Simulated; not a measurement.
# S (diamond type): a single-point run

Aim: a sound single-point run of S (diamond type). The structure is shown as the input types it.

Computed with an electronic-structure code (DFT, PBEsol, PAW with the program's default frozen-core files, scalar-relativistic, unless a step's input says otherwise).

## 1. The system as given

Symmetry: Fd-3m, No. 227, cubic system. The conventional cell has a = 5.361 Å, b = 5.361 Å, c = 5.361 Å, α = 90.00°, β = 90.00°, γ = 90.00°. S (site symmetry -43m) has 4 S at 2.32 Å in its first shell of neighbours.

Structure file:

```
S
1.0
     0.00000    2.68034    2.68034
     2.68034    0.00000    2.68034
     2.68034    2.68034    0.00000
S
2
Direct
  0.87500 0.87500 0.87500
  0.12500 0.12500 0.12500
```

## 2. The calculation

Input file input.yaml:

```yaml
crystal:
  lattice:
    - [0.0, 2.6803411858, 2.6803411858]
    - [2.6803411858, 0.0, 2.6803411858]
    - [2.6803411858, 2.6803411858, 0.0]
  atoms:
    - { symbol: S, position: [-0.125, -0.125, -0.125] }
    - { symbol: S, position: [0.125, 0.125, 0.125] }
kpoints:
  mp_grid: { grid: [13, 13, 13] }
scf:
  occupations: { method: fermi_dirac, width: 0.05 }
  max_iter: 50
hamiltonian:
  xc: pbesol
  pseudopotentials: { kind: paw }
output:
  forces: true
  stress: true
  eigenvalues: true
  populations: true
magnetization:
  spin_polarized: true
  initial_magnetization: 40
```

On the command line:

```console
dft run input.yaml --threads 1 --pin off --max-ram 2048MiB --backend cpu --events-out ev --progress --plain --runs-dir out
```

Q: Will this input give a usable result? If not, why, and what should change?

This run ends as converged, with warnings (seeded moment not kept). Its log warns: «the starting moments were not kept: the SCF closed with an absolute magnetisation of 3.5e-6 μB, where they sum to 40 μB in size (2 sites) ...»

In the input, magnetization.spin_polarized is true; magnetization.initial_magnetization is 40. The starting moment is not one that the system holds. In a periodic run it is only a start, and the SCF did not keep it. The run ends with a total moment of 0.00 μB.

Run again and compare: delete magnetization.spin_polarized and magnetization.initial_magnetization (the default then holds).

Cost: of two timed runs behind this (inputs of 2 atoms), the shorter needed 2.9 s of wall time and the longer 18 s, on one thread of Arm Neoverse V1. The hosts were shared with other jobs. The program was a development build.
